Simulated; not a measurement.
## What a change of settings does to a run on C

The structure comes from a relaxation in the same program, started in the sc type. Whether it is a known phase or the ground state wasn't checked. The listed cell was then made from it by scaling, straining or moving an atom.

First run: DFT, PBE, all-electron PAW with datasets made for the crystal, scalar-relativistic.

Command: `dft run input.yaml --threads 1 --pin off --max-ram 2048MiB --backend cpu --events-out ev --progress --plain --runs-dir out` The run took 1.5 s on 1 thread of Intel(R) Xeon(R) Platinum 8488C (Sapphire Rapids), with other jobs on the host, peak memory 0.35 GiB.

```yaml
crystal:
  lattice:
    - [1.7515661725, 0.0, 0.0]
    - [0.0, 1.7515661725, 0.0]
    - [0.0, 0.0, 1.7515661725]
  atoms:
    - { symbol: C, position: [0.0, 0.0, 0.0] }
kpoints:
  mp_grid: { grid: [15, 15, 15] }
scf:
  occupations: { method: fermi_dirac, width: 0.03 }
hamiltonian:
  xc: pbe
  pseudopotentials: { kind: all_electron, datasets: crystal }
output:
  forces: true
  stress: true
  eigenvalues: true
  efg: { contact_densities: true }
```

Result: converged; pressure 13.21 GPa; no gap on the k mesh; 6 SCF iterations.

The input is then changed:

```diff
@@ -9,5 +9,5 @@
   mp_grid: { grid: [15, 15, 15] }
 scf:
-  occupations: { method: fermi_dirac, width: 0.03 }
+  occupations: { method: methfessel_paxton, width: 0.2 }
 hamiltonian:
   xc: pbe
```

(1) What does the second run give?

Results:

(1) It converged; energy at zero smearing 0.0 meV/atom from the first run; pressure 13.34 GPa; no gap on the k mesh; 6 SCF iterations.
